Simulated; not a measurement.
All numbers below come from an electronic-structure code, DFT PBE, scalar-relativistic, plane waves, PAW. Cutoff 420 eV, Γ-centred meshes of about 0.25 Å⁻¹ or finer for metals and 0.3 Å⁻¹ for insulators (2π included), Gaussian smearing. No spin polarisation.

Relaxed forms of PtICl:

Cell 1.

```
CELL_PARAMETERS angstrom
4.00148 0.00000 0.00000
0.00000 4.00148 0.00000
0.00000 0.00000 4.83293
ATOMIC_POSITIONS crystal
Pt 0.50000 0.50000 0.00000
I 0.00000 0.00000 0.00000
Cl 0.50000 0.50000 0.50000
```

Cell 2.

```
CELL_PARAMETERS angstrom
3.67504 0.00000 0.00000
0.00000 9.27639 0.00000
0.00000 0.00000 7.59881
ATOMIC_POSITIONS crystal
Pt 0.00000 0.00000 0.38015
Pt 0.50000 0.50000 0.61985
I 0.50000 0.00000 0.61447
I 0.00000 0.50000 0.38553
Cl 0.50000 0.00000 0.17716
Cl 0.00000 0.50000 0.82284
```

**Question.** Order them by Kohn–Sham gap, widest first, and say which is lowest in energy.

**Answer.** Gaps on the mesh: 0.83 eV for cell 2, none for cell 1. Lowest in energy is cell 2; cell 1 lies 163 meV/atom higher. The lowest form also has the widest gap. Counting Cl or I atoms around Pt (for each partner element, those within 1.25 times its shortest distance or 1.15 times the sum of covalent radii, where it is the nearest in units of that sum or under 1.3): cell 1 (P4/mmm, 25.8 Å³/atom) has Pt 6; cell 2 (Pmmn, 43.2 Å³/atom) has Pt 4.

Gaps are read on each cell's k mesh and can be smaller between its points; Kohn–Sham gaps at this level usually fall short of measured ones, and a small gap can close altogether. No dispersion correction is applied, so the spacing and binding between layers, chains or molecules are poorly described (Pmmn), and this can change margins and order among such cells. Spin–orbit coupling, which can matter for I and Pt, is left out. Trial moments fell under 0.15 μB along the way in P4/mmm; another start might hold them. Cell 2 has imaginary phonons (to 29i cm⁻¹), so it is a saddle point at this level. A kick in its own cell came back all the same. Other cells relaxed within their symmetry can be saddle points. Some structure types and database cells were kept out of the candidates from the start, so a known form may be missing.

Wall time of the runs, where recorded: PBE single point (2 runs, 6 atoms), 40 to 42 s each on one thread; PBE cell relaxation (2 runs, 6 atoms), 66 s to 3.1 min each on one thread; PBE phonon run, 13 min on 3 threads. They ran on Intel Xeon at 2.7 GHz. Launch command of the longest: `dft run input.yaml --threads 3 --pin off --max-ram 7680MiB --backend cpu --events-out ev --progress --plain --runs-dir out`. Each time covers all that its run computed. The hosts were shared, so the times are rough. The program was a development build.
